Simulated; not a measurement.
**Heating and cooling a random packing of Al3Co2**

A packing of 20 atoms, thrown in at random and pushed apart as soft spheres with like charges further apart (12 Al, 8 Co) went through Langevin stages in a fixed cell of 13.96 Å³/atom, at one k point, without spin and with a Fermi–Dirac width of kT (0.05 eV at least). Level of theory: DFT PBE, scalar-relativistic, plane waves, PAW.

```csv
thermostat (K),duration (fs),friction (1/fs),cutoff (eV),mean T (K),mean P (GPa),mean square displacement (Å²)
1840,72,0.030,320,1974,6.6,0.23
1840,474,0.005,420,1669,4.4,0.38
1320,450,0.005,420,1610,5.0,1.15
730,432,0.015,420,674,-2.9,0.21
300,300,0.015,420,339,-4.6,0.13
```

Means run over the second half of a stage; pressure includes the kinetic part; displacements count from the stage's start, the atoms' common shift taken off. In so short a run the atoms moved about a bond length or less in the hot stages, so this is an annealed packing, not a quenched equilibrium liquid.

Cell and atoms were then relaxed on coarser meshes and computed once more: Cutoff 420 eV; k points 3×3×4 on the computed 20-atom cell (Γ-centred); Gaussian smearing, width 0.10 eV; collinear spin from starting moments 0 0 0 0 0 0 0 0 0 0 0 0 0.85 0.38 0.75 0.12 0.36 0 0.26 0.34 μB.

**Question.** What structure is left?

**Answer.** One draw of many: 13.17 Å³/atom with no gap on the mesh, 0.36 eV/atom below the elements' standard states (static lattices, no corrections for gases) (a random packing after short dynamics, relaxed). One magnetic start was tried.

Counting as bonded all pairs within 1.3 times the summed covalent radii:

| atom → neighbour | mean count | mean length (Å) | spread (Å) |
| --- | --- | --- | --- |
| Al → Al | 6.67 | 2.83 | 0.13 |
| Al → Co | 5.25 | 2.52 | 0.14 |
| Co → Al | 7.88 | 2.52 | 0.14 |
| Co → Co | 4.25 | 2.80 | 0.20 |

Angles between all pairs of such bonds at an atom (mean ± spread): 96 ± 34° at Al, 97 ± 34° at Co.

```yaml
crystal:
  lattice:
    - [6.26187, 0.30963, -0.25609]
    - [0.26741, 6.61284, 0.02103]
    - [-0.23552, 0.02884, 6.38378]
  atoms:
    - { symbol: Al, position: [0.25729, 0.14488, 0.86270] }
    - { symbol: Al, position: [0.80717, 0.61414, 0.05599] }
    - { symbol: Al, position: [0.68177, 0.25040, 0.30418] }
    - { symbol: Al, position: [0.69416, 0.86929, 0.37827] }
    - { symbol: Al, position: [0.29325, 0.82510, 0.51930] }
    - { symbol: Al, position: [0.19938, 0.40481, 0.18926] }
    - { symbol: Al, position: [0.93977, 0.88020, 0.74964] }
    - { symbol: Al, position: [0.36958, 0.74247, 0.97659] }
    - { symbol: Al, position: [0.01645, 0.99289, 0.17310] }
    - { symbol: Al, position: [0.81764, 0.28449, 0.79672] }
    - { symbol: Al, position: [0.91808, 0.52597, 0.47952] }
    - { symbol: Al, position: [0.38789, 0.41694, 0.59126] }
    - { symbol: Co, position: [0.54952, 0.07532, 0.64159] }
    - { symbol: Co, position: [0.64248, 0.67873, 0.70643] }
    - { symbol: Co, position: [0.67039, 0.98885, 0.00205] }
    - { symbol: Co, position: [0.09507, 0.51887, 0.82070] }
    - { symbol: Co, position: [0.36831, 0.05008, 0.22884] }
    - { symbol: Co, position: [0.52194, 0.58351, 0.30595] }
    - { symbol: Co, position: [0.50314, 0.38042, 0.96649] }
    - { symbol: Co, position: [0.07264, 0.16998, 0.51191] }
```

The final mesh leaves forces up to 0.09 eV/Å and stresses up to 0.4 GPa: the relaxation ran on a coarser mesh, so the cell's shape, its bonds and its energy belong partly to that mesh.

The k mesh is coarse.

Cost: 6 runs of about 87 core-minutes in all (earlier runs that led there not counted), on Intel Xeon Processor @ 2.50GHz (Skylake/Cascade Lake) (shared hosts).